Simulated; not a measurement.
The guess for Ge was made by a generator: 4-, 6-connected net of one element (R32, No. 155). Its size is a rough estimate.

```cif
data_structure
_symmetry_space_group_name_H-M 'R32:H'
_symmetry_Int_Tables_number 155
_cell_length_a 8.6047
_cell_length_b 8.6047
_cell_length_c 3.4762
_cell_angle_alpha 90.000
_cell_angle_beta 90.000
_cell_angle_gamma 120.000
_cell_volume 222.90
loop_
_atom_site_label
_atom_site_type_symbol
_atom_site_symmetry_multiplicity
_atom_site_Wyckoff_symbol
_atom_site_fract_x
_atom_site_fract_y
_atom_site_fract_z
_atom_site_occupancy
Ge1 Ge 3 b 0.00000 0.00000 0.50000 1
Ge2 Ge 9 d 0.80795 0.00000 0.00000 1
```

Level of theory: DFT PBE, scalar-relativistic, plane waves, PAW. Cutoff 420 eV, Gaussian smearing, Γ-centred meshes. Cell and atoms relax first on a coarse mesh and then on a finer one. In between, the cell is made exact in the group found at 0.06 Å. In metals the finer mesh still leaves noise of several meV/atom or more. The steps can't lower the symmetry of their start. No spin polarisation.

A guess keeps its type if space group and coordination stay and the shape of the cell changes little (axis ratios within about 15 %, angles within 6°); the volume may change.

**Question.** Will the relaxed cell still be of the starting type?

**Answer.** It keeps its type. The symmetry stays R32 (No. 155). The volume per atom grows by 35.4 %, from 18.6 to 25.2 Å³. The shortest distance goes from 2.40 Å (Ge–Ge) to 2.63 Å (Ge–Ge). The ratio c/a of the conventional cell changes by a factor of 0.92. Counting neighbours within 15 % of an atom's shortest distance, the start has Ge 4/6 and the end Ge 4/6.

Energies count from the standard state of Ge at the same level.

**Question.** At what energy does it end?

**Answer.** +0.47 eV/atom. It lies above the standard state, so it could only be metastable.

The last run used a 12×12×12 mesh for its 4-atom cell and Gaussian smearing of 0.10 eV. A structure relaxed within its symmetry needn't be a true minimum.

In counts of neighbours, a slash parts the counts of unlike sites.

Wall-clock times with 4 atoms in the input, where recorded: PBE single point, 7.5 s; PBE cell relaxation (2 runs), 78 s to 4.5 min each. They ran on one thread of Arm Neoverse V1. Launch command: `dft run input.yaml --threads 1 --pin off --max-ram 2560MiB --backend cpu --events-out ev --progress --plain --runs-dir out`. The times give a sense of scale, and aren't a controlled comparison. The hosts were shared, so the times are rough. The program was a development build.
